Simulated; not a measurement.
All numbers below come from an electronic-structure code, DFT PBE, scalar-relativistic, plane waves, PAW, and for the lanthanide a 4f-in-core norm-conserving potential. All cells share a 690 eV cutoff and Γ-centred k meshes spaced at most about 0.3 Å⁻¹ (about 0.25 or finer for metals, 2π included). No spin polarisation in the final relaxations.

These are static total energies at zero pressure.

Two forms of Ba3HoAg were relaxed alike.

A.

Space group Pm-3m (No. 221). a = 6.440 Å, b = 6.440 Å, c = 6.440 Å, α = 90.00°, β = 90.00°, γ = 90.00°
```csv
atom,site,symmetry,x,y,z
Ba,3c,4/mm.m,0.5000,0.0000,0.5000
Ho,1b,m-3m,0.5000,0.5000,0.5000
Ag,1a,m-3m,0.0000,0.0000,0.0000
```

B.

Space group Pm-3m (No. 221). a = 6.379 Å, b = 6.379 Å, c = 6.379 Å, α = 90.00°, β = 90.00°, γ = 90.00°
```
atom  site  symmetry       x       y       z
  Ba    3c    4/mm.m  0.5000  0.5000  0.0000
  Ho    1a      m-3m  0.0000  0.0000  0.0000
  Ag    1b      m-3m  0.5000  0.5000  0.5000
```

Task: Which arrangement of the elements on these sites is preferred, and by what margin?

Result: B is lower, by 0.46 eV/atom. The two share one framework of sites and differ in which element sits where. A has the antiperovskite type, space group Pm-3m (No. 221), 53.4 Å³/atom and no gap on its mesh; B has the antiperovskite type, space group Pm-3m (No. 221), 51.9 Å³/atom and no gap. Counting all near atoms (those within 1.25 times the shortest distance at each site; a plus sign parts nearer from farther groups), A has Ba 2, Ho 6, Ag 12+8 and B has Ba 2, Ho 12+8, Ag 6. Even the lower one lies +0.24 eV/atom against the reference forms of the elements (uncorrected), so neither is stable at this level. In A, around Ba lie 2 Ho at 3.22 Å, 4 Ag at 4.55 Å and 8 Ba at 4.55 Å; Ho has 6 Ba at 3.22 Å; Ag has 12 Ba at 4.55 Å. In B, Ba has 2 Ag at 3.19 Å, 4 Ho at 4.51 Å and 8 Ba at 4.51 Å; around Ho lie 12 Ba at 4.51 Å; around Ag lie 6 Ba at 3.19 Å. Both come from invented guesses.

A magnetic state wasn't ruled out in cells without spin, among them Pm-3m at 53.4 Å³/atom, Pm-3m at 51.9 Å³/atom. Cells relaxed within their symmetry can be saddle points.

The lanthanide is trivalent by construction, without f bands, f moments or other valences.

Of two of the runs behind this (PBE cell relaxation; inputs of 5 atoms), the shorter needed 4.6 min of wall time and the longer 5.6 min, on one thread of AMD EPYC (Zen 3). Launch command: `dft run input.yaml --threads 1 --pin off --max-ram 2560MiB --backend cpu --events-out ev --progress --plain --runs-dir out`. The hosts were shared, so the times are rough. The program was a development build.
